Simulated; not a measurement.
Theory: DFT PBE, scalar-relativistic, plane waves, PAW. All cells share a 420 eV cutoff and Γ-centred k meshes spaced about 0.3 Å⁻¹ or finer (0.25 for metals, 2π included). No spin polarisation.

Relaxed structures of Cd3Te5, with energies over the first row. Coordination counts Te atoms around Cd (those within 1.25 times the shortest such distance or 1.15 times the sum of covalent radii, 1.27 where that leaves under three).

```json
{"#": "1", "form": "Pm-3m", "sites": "Cd 3d; Te 3c, 1a, 1b", "V (Å³/atom)": "29.8", "coordination": "Cd 6", "ΔE (meV/atom)": "0"}
{"#": "2", "form": "P-4m2", "sites": "Cd 2f, 1a; Te 2g, 2g, 1d", "V (Å³/atom)": "38.2", "coordination": "Cd 4", "ΔE (meV/atom)": "60"}
{"#": "3", "form": "P-43m", "sites": "Cd 3c; Te 1a, 4e", "V (Å³/atom)": "39.2", "coordination": "Cd 4", "ΔE (meV/atom)": "76"}
```

A further structure, relaxed alike:

```cif
data_structure
_symmetry_space_group_name_H-M 'R-3m:H'
_symmetry_Int_Tables_number 166
_cell_length_a 4.3815
_cell_length_b 4.3815
_cell_length_c 42.9850
_cell_angle_alpha 90.000
_cell_angle_beta 90.000
_cell_angle_gamma 120.000
_cell_volume 714.65
loop_
_atom_site_label
_atom_site_type_symbol
_atom_site_symmetry_multiplicity
_atom_site_Wyckoff_symbol
_atom_site_fract_x
_atom_site_fract_y
_atom_site_fract_z
_atom_site_occupancy
Cd1 Cd 3 a 0.00000 0.00000 0.00000 1
Cd2 Cd 6 c 0.33333 0.66667 0.91999 1
Te1 Te 6 c 0.66667 0.33333 0.95902 1
Te2 Te 6 c 0.00000 0.00000 0.87751 1
Te3 Te 3 b 0.66667 0.33333 0.83333 1
```

Question: Place it among the others.

Answer: It falls between rows 1 and 2, 40 meV/atom above row 1, with space group R-3m (No. 166) and 29.8 Å³/atom. Counting Te atoms around Cd, this cell and row 1 both have Cd 6. Cd on a site of symmetry -3m is surrounded by 6 Te at 3.08 Å; Cd on a site of symmetry 3m is surrounded by 6 Te at 3.04–3.12 Å; Te on a site of symmetry 3m has 6 Cd at 3.04–3.08 Å; around Te on a second site of symmetry 3m lie 3 Cd at 3.12 Å and 3 Te at 3.16 Å; 1 more site not described.

The k mesh leaves some 4 meV/atom of noise in the energy of each metallic cell. Spin–orbit coupling, which can matter for Te, is left out. With atoms moved at random, row 1 came back. Row 2, row 3 and the further cell had no clear such test and can be saddle points.

Wall-clock times, where recorded: PBE cell relaxation (4 runs, 8 atoms), 66 s to 4.4 min each on 1 to 4 threads; PBE phonon run, 7.6 min on 3 threads. They ran on Arm Neoverse V2. Launch command of the longest: `dft run input.yaml --threads 3 --pin off --max-ram 7680MiB --backend cpu --events-out ev --progress --plain --runs-dir out`. The times give a sense of scale, and aren't a controlled comparison. The hosts were shared with other jobs. The program was a development build.
